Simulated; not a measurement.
Method: DFT PBE, scalar-relativistic, plane waves, PAW. Settings of the last relaxation (4-atom cell): 420 eV, 18×18×6 k points, Gaussian smearing of 0.10 eV, no spin polarisation.

The zero of energy is the elements' standard structures at the same level; no fitted shifts are applied. The references include crystalline Hg.

Question: Suggest a trial structure for a hexagonal metal with formula Li₃Hg, with a formation energy near −0.13 eV/atom and a density near 4.38 g/cm³, in a cell of 4 atoms.

Answer: Li₃Hg, space group P-6m2 (No. 187). Li on a site of symmetry 3m is surrounded by 3 Hg at 2.88 Å and 9 Li at 3.09–3.22 Å; Li on a site of symmetry -6m2 is surrounded by 12 Li at 3.09–3.22 Å; around Hg lie 6 Li at 2.88 Å and 6 Hg at 3.22 Å.

```cif
data_structure
_symmetry_space_group_name_H-M 'P-6m2'
_symmetry_Int_Tables_number 187
_cell_length_a 3.2222
_cell_length_b 3.2222
_cell_length_c 9.3370
_cell_angle_alpha 90.000
_cell_angle_beta 90.000
_cell_angle_gamma 120.000
_cell_volume 83.96
loop_
_atom_site_label
_atom_site_type_symbol
_atom_site_symmetry_multiplicity
_atom_site_Wyckoff_symbol
_atom_site_fract_x
_atom_site_fract_y
_atom_site_fract_z
_atom_site_occupancy
Li1 Li 2 h 0.33333 0.66667 0.23520 1
Li2 Li 1 f 0.66667 0.33333 0.50000 1
Hg1 Hg 1 a 0.00000 0.00000 0.00000 1
```

- Volume per atom: 20.99 Å³
- Density: 4.38 g/cm³
- Energy over the elements: −0.13 eV/atom
- Gap on the 18×18×6 mesh of the 4-atom cell: 0 eV (a metal)

It was reached by relaxing an invented guess, and it needn't be the stable form of this composition. Other answers may fit too; this one was computed.

These runs have no spin–orbit coupling, which can matter for Hg. Symmetry constrained the relaxation, so the result can be a saddle point.

Wall-clock times with 4 atoms in the input, where recorded: PBE single point, 8.1 s; PBE cell relaxation (2 runs), 1.7 to 4.9 min each. They ran on one thread of AMD EPYC 7571. Launch command: `dft run input.yaml --threads 1 --pin off --max-ram 2048MiB --backend cpu --events-out ev --progress --plain --runs-dir out`. This isn't a like-for-like benchmark. The hosts were shared, and the program was a development build.
